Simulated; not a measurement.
Theory: DFT PBE, scalar-relativistic, plane waves, PAW. The screen uses 420 eV, coarse Γ-centred meshes (up to 0.6 Å⁻¹ on the start cell), Gaussian smearing of 0.2 eV, tolerances of 0.08 eV/Å and 0.8 GPa and 16 steps at most, with the symmetry of each start kept. No spin polarisation. Energies are free energies per atom, good to about 0.1 eV/atom between metallic cells, end volumes are rough, and groups of ends are read at 0.1 Å.

Two trial cells of Sn2Sb3Te2, not yet relaxed:

A.

```
Sn Sb Te
1.0
     3.20242    1.84892    5.14966
    -3.20242    1.84892    5.14966
     0.00000   -3.69784    5.14966
Sn Sb Te
2 3 2
Direct
  0.21500 0.21500 0.21500
  0.78500 0.78500 0.78500
  0.00000 0.50000 0.50000
  0.50000 0.00000 0.50000
  0.50000 0.50000 0.00000
  0.50000 0.50000 0.50000
  0.00000 0.00000 0.00000
```

B.

```
Sn Sb Te
1.0
     2.12500    1.22687   13.10000
    -2.12500    1.22687   13.10000
     0.00000   -2.45374   13.10000
Sn Sb Te
2 3 2
Cartesian
  0.0000 0.0000 16.8597
  0.0000 0.0000 22.4403
  0.0000 0.0000 0.0000
  0.0000 0.0000 5.6592
  0.0000 0.0000 33.6408
  0.0000 0.0000 27.9423
  0.0000 0.0000 11.3577
```

**Question.** Which is lower as given, and which after relaxing?

**Answer.** As given, B is lower by 0.75 eV/atom. Relaxed, B is lower by 0.24 eV/atom, so the order holds. A goes from R-3m at 26.1 Å³/atom to R-3m at 31.0 Å³/atom and gains 0.55 eV/atom. B goes from R-3m at 29.3 Å³/atom to R-3m at 31.0 Å³/atom and gains 0.05 eV/atom. The closest pair in A goes from Sn–Sb at 2.60 Å to Sn–Sb at 3.17 Å. The closest pair in B goes from Sb–Te at 3.01 Å to Sn–Sb at 3.01 Å. At the end: counting Sb or Te atoms around Sn (for each partner element, those within 1.25 times its shortest distance or 1.15 times the sum of covalent radii, where it is the nearest in units of that sum or under 1.3; a plus sign parts groups by distance over the sum of covalent radii), A has Sn 4+3 and B has Sn 6.

Spin–orbit coupling, which can matter for Sb and Te, is left out.

Cost: of two of the runs behind this (PBE cell relaxation; inputs of 7 atoms), the shorter needed 12 s of wall time and the longer 26 s, on one thread of AMD EPYC 9R45 (Zen 5). Launch command: `dft run input.yaml --threads 1 --pin off --max-ram 2560MiB --backend cpu --events-out ev --progress --plain --runs-dir out`. The hosts were shared, so the times are rough. The program was a development build.
